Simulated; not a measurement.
Calculation for ZrAu2: DFT, PBE, all-electron LAPW, scalar-relativistic.

The cell comes from a relaxation on PAW files under the same functional, begun from a database entry that needn't be the ground state.

Command: `dft run input.yaml --threads 1 --pin off --max-ram 3072MiB --backend cpu --events-out ev --progress --plain --runs-dir out` It took 4.8 min on 1 thread of Intel(R) Xeon(R) Platinum 8223CL CPU @ 3.00GHz (Skylake/Cascade Lake), with other jobs on the host, peak memory 2 GiB.

```yaml
crystal:
  lattice:
    - [-1.7977694755, 1.7977694755, 4.4257139192]
    - [1.7977694755, -1.7977694755, 4.4257139192]
    - [1.7977694755, 1.7977694755, -4.4257139192]
  atoms:
    - { symbol: Zr, position: [0.0, 0.0, 0.0] }
    - { symbol: Au, position: [0.6679470469, 0.6679470469, 0.0] }
    - { symbol: Au, position: [0.3320529531, 0.3320529531, 0.0] }
kpoints:
  mp_grid: { grid: [14, 14, 14] }
  band_path:
    path:
      - [0.0, 0.0, 0.0]
      - [0.0, 0.0, 0.5]
      - [0.25, 0.25, 0.25]
      - [0.0, 0.5, 0.0]
      - [0.0, 0.0, 0.0]
      - [0.5, 0.5, -0.5]
      - [0.2912516513, 0.7087483487, -0.2912516513]
      - [-0.2912516513, 0.2912516513, 0.2912516513]
      - [0.0, 0.0, 0.0]
    npoints: 14
scf:
  occupations: { method: fermi_dirac, width: 0.05 }
hamiltonian:
  xc: pbe
  pseudopotentials: { kind: all_electron, lapw: { basis_error: 0.0005 } }
output:
  forces: true
  stress: true
  eigenvalues: true
  populations: true
```

Output:

```
Zr: projections on atomic orbitals take those of the free atom 1s2 2s2 2p6 3s2 3p6 3d10 4s2 4p6 4d2 5s2, of charge +0.00 (hamiltonian.pseudopotentials.projection_atoms)
Au: projections on atomic orbitals take those of the free atom 1s2 2s2 2p6 3s2 3p6 3d10 4s2 4p6 4d10 4f14 5s2 5p6 5d10 6s1, of charge +0.00 (hamiltonian.pseudopotentials.projection_atoms)
LAPW: plane waves up to 8.217 Å⁻¹, error target 5.0e-4 eV per atom; small_component_spin mean_spin; Zr in spheres of 1.464 Å, 28 of its electrons in bands, Dirac shells []; Au in spheres of 1.464 Å, 43 of its electrons in bands, Dirac shells [] (how accurate: hamiltonian.pseudopotentials.lapw.basis_error, Limitations)
Engine: dft
Pseudopotentials: kind: all_electron
Pseudopotential: Zr, LAPW, valence charge 28, lapw/all_electron/scalar/gaussian/Zr, Koelling and Harmon's equation, gaussian nucleus
Pseudopotential: Au, LAPW, valence charge 43, lapw/all_electron/scalar/gaussian/Au, Koelling and Harmon's equation, gaussian nucleus
Functional definition: PBE
  parameter kappa = 0.804
  parameter beta = 0.06672455060314922
  exchange = pbe_x(kappa = kappa, mu = beta*pi^2/3)
  correlation = pbe_c(beta = beta)
Crystal: 3 atoms, lattice volume = 57.215 Å³
Basis set: ecut = 257.242378279183 eV, 551 PW (Γ), FFT grids on a1+a3, a2+a3, a3, exchange–correlation at level 2
Bands: 69, of which v1, the nominal top of the filled ones, is band 57 counted from 1 (56 counted from 0)
Symmetry: 16 space group operations
Space group: I4/mmm (ITA 139), of the structure as read, at distance tolerance 3.9e-5 Å
k-points: 244 of 2744
Non-local potential: Zr, projectors of the file, none
Non-local potential: Au, projectors of the file, none
Initial density: superposition of atomic densities (chi_scale 0.1, normalization cell, long waves kept (reshape's long-wave potential 0.00 eV rms))
Initial wavefunctions: plane waves of lowest kinetic energy (no species holds an atomic orbital)
Functional: x = pbe(κ = 0.804, μ = 0.2195149727645171), c = pbe(β = 0.06672455060314922)
iter 1 solved again at ethr=2.09e-3 eV; its pass at ethr=1.00e-1 eV (dr2=2.38e0 eV) is discarded
SCF iter   1: F=—  HF=-1132380.683491 eV  |F-HF|=—  |Δ(HF+E_count)|=         —  Δρ=4.38e-2  dr2=2.38e0  ethr=2.09e-3  ⟨swp⟩=2.0  Hψ=100133  notcnv=0
preconditioner: auto → Kerker (q_TF=auto, 3.060 Å⁻¹)  [metal: Δε(μ)=0.003 eV  Ē_g=10.583 eV  σ=0.050 eV  W_gap=0.01  n_scr=32 (ndim 8)  ℏωp=25.0 eV  f_vac=0.000  D(μ)=1.33/eV (n_scr^D=10)]
SCF iter   2: F=—  HF=-1132379.525383 eV  |F-HF|=—  |Δ(HF+E_count)|=    1.16e0  Δρ=2.28e-2  dr2=6.03e-1  ethr=2.09e-3  ⟨swp⟩=2.9  Hψ=49197  notcnv=0
SCF iter   3: F=—  HF=-1132378.745433 eV  |F-HF|=—  |Δ(HF+E_count)|=   7.80e-1  Δρ=1.03e-2  dr2=9.02e-2  ethr=5.29e-4  ⟨swp⟩=2.0  Hψ=48413  notcnv=0
SCF iter   4: F=—  HF=-1132378.720480 eV  |F-HF|=—  |Δ(HF+E_count)|=         —  Δρ=5.23e-3  dr2=3.37e-2  ethr=7.91e-5  ⟨swp⟩=2.0  Hψ=49422  notcnv=0
the basis was enlarged: its passes take 1.3 MiB over the memory plan, 1 of 1 planned eigensolver slots
SCF iter   5: F=—  HF=-1132378.717028 eV  |F-HF|=—  |Δ(HF+E_count)|=   3.45e-3  Δρ=3.02e-3  dr2=1.12e-2  ethr=2.95e-5  ⟨swp⟩=2.0  Hψ=49128  notcnv=0
iter 6 solved again at ethr=5.17e-7 eV; its pass at ethr=9.86e-6 eV (dr2=5.90e-4 eV) is discarded
SCF iter   6: F=—  HF=-1132378.715760 eV  |F-HF|=—  |Δ(HF+E_count)|=   1.27e-3  Δρ=8.24e-4  dr2=5.89e-4  ethr=5.17e-7  ⟨swp⟩=2.0  Hψ=83577  notcnv=0
SCF iter   7: F=—  HF=-1132378.715509 eV  |F-HF|=—  |Δ(HF+E_count)|=   2.51e-4  Δρ=3.27e-4  dr2=5.03e-5  ethr=5.17e-7  ⟨swp⟩=2.0  Hψ=49179  notcnv=0
SCF iter   8: F=—  HF=-1132378.715508 eV  |F-HF|=—  |Δ(HF+E_count)|=   8.63e-7  Δρ=1.20e-4  dr2=6.44e-6  ethr=4.41e-8  ⟨swp⟩=2.0  Hψ=49176  notcnv=0
SCF iter   9: F=—  HF=-1132378.715509 eV  |F-HF|=—  |Δ(HF+E_count)|=   1.50e-6  Δρ=4.08e-5  dr2=1.50e-6  ethr=5.65e-9  ⟨swp⟩=2.3  Hψ=49247  notcnv=0
SCF iter  10: F=—  HF=-1132378.715509 eV  |F-HF|=—  |Δ(HF+E_count)|=   1.21e-7  Δρ=1.51e-5  dr2=3.10e-7  ethr=1.31e-9  ⟨swp⟩=2.0  Hψ=49175  notcnv=0
SCF iter  11: F=-1132378.715509 eV  HF=-1132378.715509 eV  |F-HF|=2.79e-8  |Δ(HF+E_count)|=   3.14e-8  Δρ=5.38e-6  dr2=3.33e-8  ethr=2.72e-10  ⟨swp⟩=2.0  Hψ=49175  notcnv=0
SCF 1 converged in 11 iterations: F = -1132378.715509 eV  dr2 = 3.33e-8
NSCF: frozen V_eff on 113 k-points
SCF converged after 11 iterations
Free energy (F): -1132378.715509 eV
Harris-Foulkes:  -1132378.715509 eV  (|F-HF|=2.79e-8)
Internal energy: -1132378.700562 eV  (E = F + TS)
E sigma→0 (E₀):  -1132378.708036 eV
Entropy (-TS):   -0.014947 eV (-4.982 meV/atom)
Fermi energy:    22.051457 eV
--- Per-component energies (eV) ---
  E_band       = -11275.032358
  E_kinetic    = 1280194.101368
  E_xc         = -22939.795113
  E_electrostatic = -2389633.006817  (all electrons and nuclei)
  E_smearing   = -0.014947  (= −TS)
  E_closure    = 0.000000  (closes the sum)
  E_atoms      = -1132363.138101  (free atoms, spherical and without spin; not in F)
  Σ components = -1132378.715509   (vs F -1132378.715509, Δ=0.00e0)
  Basis errors (estimates in eV, not in F): energy 9.8e-5 per atom: plane waves 7.9e-5 (4.1e-5 summed), levels above the bands 1.2e-109, relativity 2.5e-8, radial functions 1.9e-5, core shells 1.8e-7; eigenvalues (radial functions only) 8.4e-7; not estimated: angular momenta, meshes, grids; target (lapw.basis_error) 5.0e-4; muffin-tin radii Zr 1.464 Å, Au 1.464 Å
--- Forces (eV/Å), atoms counted from 1 ---
  atom   1  Zr    -0.00000000     0.00000000     0.00000000
  atom   2  Au     0.00000000    -0.00000000    -0.00054077
  atom   3  Au     0.00000000     0.00000000     0.00054077
  max |Σ_I F_I| component: 3.16e-30 eV/Å
--- Stress (GPa, compression-positive) ---
       -0.010392       0.000000       0.000000
        0.000000      -0.010392       0.000000
        0.000000       0.000000      -0.047109
  P = ⅓ Tr σ = -0.0226 GPa (-0.226 kbar)
--- Band table (eV; the first three rows and the last of 244) ---
  k-point 0: bands = ["-301.7526", "-301.7526", "-301.7526", "-301.7526", "-301.7526", "-301.7526", "-301.7421", "-301.7421", "-301.7088", "-301.7088", "-290.7271", "-290.7260", "-290.7260", "-147.8863", "-147.8850", "-147.8850", "-147.8848", "-147.8846", "-84.4155", "-84.4080", "-57.5003", "-57.4997", "-57.4986", "-57.4986", "-57.4983", "-57.4983", "-57.4979", "-57.4975", "-57.4766", "-57.4765", "-57.4602", "-57.4602", "-57.4601", "-57.4601", "-35.9101", "-35.8360", "-35.8143", "-35.8143", "-35.7559", "-35.7559", "-27.7547", "-5.8031", "-5.6806", "-5.6806", "12.9443", "15.7819", "16.3343", "16.3994", "16.6014", "16.9191", "17.0850", "17.0850", "17.2575", "17.2575", "18.3605", "20.0361", "22.0593", "22.3429", "22.3429", "23.5336", "24.4621", "28.4399", "31.0909", "31.5785", "31.5785", "31.8355", "31.8355", "33.6094", "33.6346"]
  k-point 1: bands = ["-301.7526", "-301.7526", "-301.7526", "-301.7526", "-301.7526", "-301.7526", "-301.7421", "-301.7421", "-301.7088", "-301.7088", "-290.7271", "-290.7260", "-290.7260", "-147.8863", "-147.8850", "-147.8850", "-147.8848", "-147.8846", "-84.4153", "-84.4082", "-57.5003", "-57.4997", "-57.4986", "-57.4986", "-57.4983", "-57.4983", "-57.4979", "-57.4975", "-57.4766", "-57.4765", "-57.4602", "-57.4602", "-57.4601", "-57.4601", "-35.9098", "-35.8400", "-35.8149", "-35.8078", "-35.7591", "-35.7558", "-27.7535", "-5.8011", "-5.6896", "-5.6885", "13.0981", "15.8215", "16.3071", "16.3917", "16.5529", "16.8091", "17.0578", "17.0881", "17.2226", "17.4185", "18.3152", "20.1472", "22.0625", "22.0915", "22.2775", "24.2330", "24.4120", "28.4923", "29.5936", "30.5745", "31.2658", "31.4659", "33.1941", "34.2504", "34.8587"]
  k-point 2: bands = ["-301.7526", "-301.7526", "-301.7526", "-301.7526", "-301.7526", "-301.7526", "-301.7421", "-301.7421", "-301.7088", "-301.7088", "-290.7271", "-290.7260", "-290.7260", "-147.8863", "-147.8850", "-147.8850", "-147.8848", "-147.8846", "-84.4149", "-84.4086", "-57.5002", "-57.4998", "-57.4986", "-57.4986", "-57.4984", "-57.4983", "-57.4979", "-57.4975", "-57.4766", "-57.4765", "-57.4602", "-57.4602", "-57.4602", "-57.4601", "-35.9088", "-35.8460", "-35.8169", "-35.7953", "-35.7682", "-35.7556", "-27.7502", "-5.7957", "-5.7137", "-5.7103", "13.5263", "15.9373", "16.1064", "16.3298", "16.6081", "16.6821", "16.9770", "17.1007", "17.1421", "17.6741", "18.3092", "20.4094", "21.8346", "22.0727", "22.2175", "24.1601", "25.5634", "27.8126", "28.6355", "29.4642", "30.3853", "31.0393", "34.5885", "34.9192", "35.3743"]
  k-point 243: bands = ["-301.7526", "-301.7526", "-301.7526", "-301.7526", "-301.7526", "-301.7526", "-301.7421", "-301.7421", "-301.7088", "-301.7088", "-290.7271", "-290.7260", "-290.7260", "-147.8863", "-147.8850", "-147.8850", "-147.8848", "-147.8846", "-84.4143", "-84.4092", "-57.5003", "-57.4997", "-57.4985", "-57.4985", "-57.4984", "-57.4984", "-57.4977", "-57.4977", "-57.4766", "-57.4764", "-57.4602", "-57.4602", "-57.4601", "-57.4601", "-35.8770", "-35.8699", "-35.8178", "-35.8178", "-35.7524", "-35.7524", "-27.7524", "-5.8189", "-5.6785", "-5.6785", "14.6516", "15.1714", "15.2864", "15.9721", "16.5509", "16.5509", "16.5984", "17.6474", "17.6474", "17.6752", "17.9631", "18.6845", "21.9171", "23.9524", "23.9524", "24.0623", "24.5945", "26.2005", "26.2005", "31.1783", "31.1920", "34.6082", "34.8151", "36.7780", "37.4502"]
--- Löwdin populations: 3 sites ---
  site symbol       q [e]
     0     Zr     40.0648
     1     Au     78.7036
     2     Au     78.7036
  spilling = 0.002666 (of n_electrons = 198.000000)
```

populations.tsv:

```
# site	symbol	l	j	q
# orbitals = lowdin
# n_electrons = 198.000000
# spilling = 0.002666
# projection_atom_Zr: 1s2 2s2 2p6 3s2 3p6 3d10 4s2 4p6 4d2 5s2
# projection_atom_Au: 1s2 2s2 2p6 3s2 3p6 3d10 4s2 4p6 4d10 4f14 5s2 5p6 5d10 6s1
0	Zr	0_1S	-	1.999999
0	Zr	0_2S	-	1.999947
0	Zr	0_3S	-	1.999026
0	Zr	0_4S	-	1.979108
0	Zr	0_5S	-	0.871046
0	Zr	1_2P	-	6.000000
0	Zr	1_3P	-	5.999985
0	Zr	1_4P	-	5.996829
0	Zr	2_3D	-	9.999989
0	Zr	2_4D	-	3.218832
1	Au	0_1S	-	2.000000
1	Au	0_2S	-	1.999988
1	Au	0_3S	-	1.999856
1	Au	0_4S	-	1.998606
1	Au	0_5S	-	1.981599
1	Au	0_6S	-	1.165354
1	Au	1_2P	-	6.000000
1	Au	1_3P	-	5.999999
1	Au	1_4P	-	5.999948
1	Au	1_5P	-	5.994966
1	Au	2_3D	-	10.000000
1	Au	2_4D	-	9.999989
1	Au	2_5D	-	9.563353
1	Au	3_4F	-	13.999989
2	Au	0_1S	-	2.000000
2	Au	0_2S	-	1.999988
2	Au	0_3S	-	1.999856
2	Au	0_4S	-	1.998606
2	Au	0_5S	-	1.981599
2	Au	0_6S	-	1.165354
2	Au	1_2P	-	6.000000
2	Au	1_3P	-	5.999999
2	Au	1_4P	-	5.999948
2	Au	1_5P	-	5.994966
2	Au	2_3D	-	10.000000
2	Au	2_4D	-	9.999989
2	Au	2_5D	-	9.563353
2	Au	3_4F	-	13.999989
```

Next run (cell and atoms relaxed), as changes to the input before:

```diff
   mp_grid: { grid: [14, 14, 14] }
-  band_path:
-    path:
-      - [0.0, 0.0, 0.0]
-      - [0.0, 0.0, 0.5]
-      - [0.25, 0.25, 0.25]
-      - [0.0, 0.5, 0.0]
-      - [0.0, 0.0, 0.0]
-      - [0.5, 0.5, -0.5]
-      - [0.2912516513, 0.7087483487, -0.2912516513]
-      - [-0.2912516513, 0.2912516513, 0.2912516513]
-      - [0.0, 0.0, 0.0]
-    npoints: 14
 scf:
   eigenvalues: true
-  populations: true
+relax:
+  f_tol: 0.005
+  max_steps: 12
+  cell: {}
```

Results part of the output:

```
basis re-selected at this cell: Δ(F+E_penalty+E_count) = -8.149e-9 eV, ΔP = +0.000 GPa vs the last step (what re-selecting the basis moved, after the strain that the cell walked since its last selection, with what the two solves' SCF thresholds leave and, on support functions, any second-order correction that the steps lacked; it is no measure of the basis error at this ecutwfc). This SCF's stress stands 4.68e-2 GPa from its target on what of the cell is left free (relax.cell.stress_tol is 5.00e-2 GPa) and its largest allowed force component is 5.94e-4 eV/Å (relax.f_tol is 5.00e-3 eV/Å): within both
SCF converged after 2 iterations
Free energy (F): -1132378.715469 eV
Harris-Foulkes:  -1132378.715469 eV  (|F-HF|=8.85e-9)
Internal energy: -1132378.700522 eV  (E = F + TS)
E sigma→0 (E₀):  -1132378.707995 eV
Entropy (-TS):   -0.014947 eV (-4.982 meV/atom)
Fermi energy:    22.051444 eV
--- Per-component energies (eV) ---
  E_band       = -11275.036987
  E_kinetic    = 1280194.096241
  E_xc         = -22939.795499
[... lines left out ...]
  k-point 2: bands = ["-301.7527", "-301.7527", "-301.7526", "-301.7526", "-301.7526", "-301.7526", "-301.7422", "-301.7422", "-301.7088", "-301.7088", "-290.7271", "-290.7259", "-290.7259", "-147.8863", "-147.8850", "-147.8850", "-147.8847", "-147.8845", "-84.4150", "-84.4086", "-57.5003", "-57.4998", "-57.4987", "-57.4986", "-57.4984", "-57.4984", "-57.4980", "-57.4976", "-57.4767", "-57.4765", "-57.4603", "-57.4602", "-57.4602", "-57.4602", "-35.9089", "-35.8461", "-35.8169", "-35.7953", "-35.7683", "-35.7556", "-27.7502", "-5.7958", "-5.7137", "-5.7103", "13.5263", "15.9373", "16.1064", "16.3298", "16.6081", "16.6820", "16.9769", "17.1007", "17.1420", "17.6740", "18.3091", "20.4094", "21.8346", "22.0726", "22.2174", "24.1601", "25.5634", "27.8126", "28.6354", "29.4642", "30.3853", "31.0393", "34.5885", "34.9192", "35.3743"]
  k-point 243: bands = ["-301.7527", "-301.7527", "-301.7526", "-301.7526", "-301.7526", "-301.7526", "-301.7422", "-301.7422", "-301.7088", "-301.7088", "-290.7271", "-290.7259", "-290.7259", "-147.8863", "-147.8850", "-147.8850", "-147.8847", "-147.8845", "-84.4144", "-84.4093", "-57.5003", "-57.4998", "-57.4986", "-57.4986", "-57.4985", "-57.4985", "-57.4978", "-57.4978", "-57.4767", "-57.4765", "-57.4603", "-57.4603", "-57.4602", "-57.4602", "-35.8771", "-35.8700", "-35.8178", "-35.8178", "-35.7525", "-35.7525", "-27.7524", "-5.8190", "-5.6785", "-5.6785", "14.6516", "15.1714", "15.2864", "15.9721", "16.5509", "16.5509", "16.5983", "17.6474", "17.6474", "17.6751", "17.9631", "18.6845", "21.9171", "23.9524", "23.9524", "24.0622", "24.5945", "26.2005", "26.2005", "31.1783", "31.1920", "34.6082", "34.8151", "36.7780", "37.4502"]
--- Relaxed structure (1 steps of the walk, 1 accepted, 1 SCFs on fresh bases) ---
  F+E_penalty+E_count = -1132378.71546902 eV   max|allowed force component| = 5.940e-4 eV/Å   (the final SCF, on the basis selected at the relaxed cell)
  cell:  # Å, volume = 57.2152 Å³
    - [-1.7977694755, 1.7977694755, 4.4257139192]
    - [1.7977694755, -1.7977694755, 4.4257139192]
    - [1.7977694755, 1.7977694755, -4.4257139192]
  atoms:
    - { symbol: Zr, position: [0.0, 0.0, 0.0] }
    - { symbol: Au, position: [0.6679470469000001, 0.6679470469000001, 0.0] }
    - { symbol: Au, position: [0.33205295310000005, 0.33205295310000005, 0.0] }
```

Spin–orbit coupling is left out, which matters for the heavy atoms.
